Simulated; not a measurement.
Computed with DFT PBE, scalar-relativistic, plane waves, PAW. Settings: cutoff 420 eV, Γ-centred meshes spaced at most about 0.3 Å⁻¹, and about 0.25 Å⁻¹ or finer for metals (2π included), Gaussian smearing. No spin polarisation in the final relaxations.

These are static total energies at zero pressure.

Two relaxed structures of LaSb:

A.

```cif
data_structure
_symmetry_space_group_name_H-M 'P-6m2'
_symmetry_Int_Tables_number 187
_cell_length_a 4.4865
_cell_length_b 4.4865
_cell_length_c 4.1163
_cell_angle_alpha 90.000
_cell_angle_beta 90.000
_cell_angle_gamma 120.000
_cell_volume 71.76
loop_
_atom_site_label
_atom_site_type_symbol
_atom_site_symmetry_multiplicity
_atom_site_Wyckoff_symbol
_atom_site_fract_x
_atom_site_fract_y
_atom_site_fract_z
_atom_site_occupancy
La1 La 1 e 0.66667 0.33333 0.00000 1
Sb1 Sb 1 b 0.00000 0.00000 0.50000 1
```

B.

```cif
data_structure
_symmetry_space_group_name_H-M 'Fd-3m:1'
_symmetry_Int_Tables_number 227
_cell_length_a 7.7929
_cell_length_b 7.7929
_cell_length_c 7.7929
_cell_angle_alpha 90.000
_cell_angle_beta 90.000
_cell_angle_gamma 90.000
_cell_volume 473.26
loop_
_atom_site_label
_atom_site_type_symbol
_atom_site_symmetry_multiplicity
_atom_site_Wyckoff_symbol
_atom_site_fract_x
_atom_site_fract_y
_atom_site_fract_z
_atom_site_occupancy
La1 La 8 a 0.25000 0.25000 0.25000 1
Sb1 Sb 8 b 0.00000 0.00000 0.50000 1
```

Task: Which is lower in energy, and by how much?

Result: A is lower, by 0.56 eV/atom. A has the tungsten carbide type, space group P-6m2 (No. 187), 35.9 Å³/atom and no gap on its mesh; B has the NaTl (B32) type, space group Fd-3m (No. 227), 29.6 Å³/atom and no gap. Counting Sb atoms around La (those within 1.25 times the shortest such distance or 1.15 times the sum of covalent radii, 1.27 where that leaves under three; a plus sign parts nearer from farther groups), A has La 6 and B has La 4+6. The lower one is the more open, so pressure narrows the difference. In A, La has 6 Sb at 3.31 Å; Sb is surrounded by 6 La at 3.31 Å. In B, La has 4 La at 3.37 Å, 4 Sb at 3.37 Å and 6 Sb at 3.90 Å; Sb has 4 La at 3.37 Å, 4 Sb at 3.37 Å and 6 La at 3.90 Å. Both come from invented guesses. The part of the Crystallography Open Database at hand lists LaSb in space group No. 225, which no cell shown has.

These runs have no spin–orbit coupling, which can matter for Sb. The zero gap of P-6m2 may come from the functional, which often closes small gaps, or the cell may be a true semimetal. Cells relaxed within their symmetry can be saddle points.

Of two of the runs behind this (PBE cell relaxation; inputs of 2 to 4 atoms), the shorter needed 86 s of wall time and the longer 2.8 min, on one thread of Arm Neoverse N1. Launch command: `dft run input.yaml --threads 1 --pin off --max-ram 2560MiB --backend cpu --events-out ev --progress --plain --runs-dir out`. The hosts were shared, and the program was a development build.
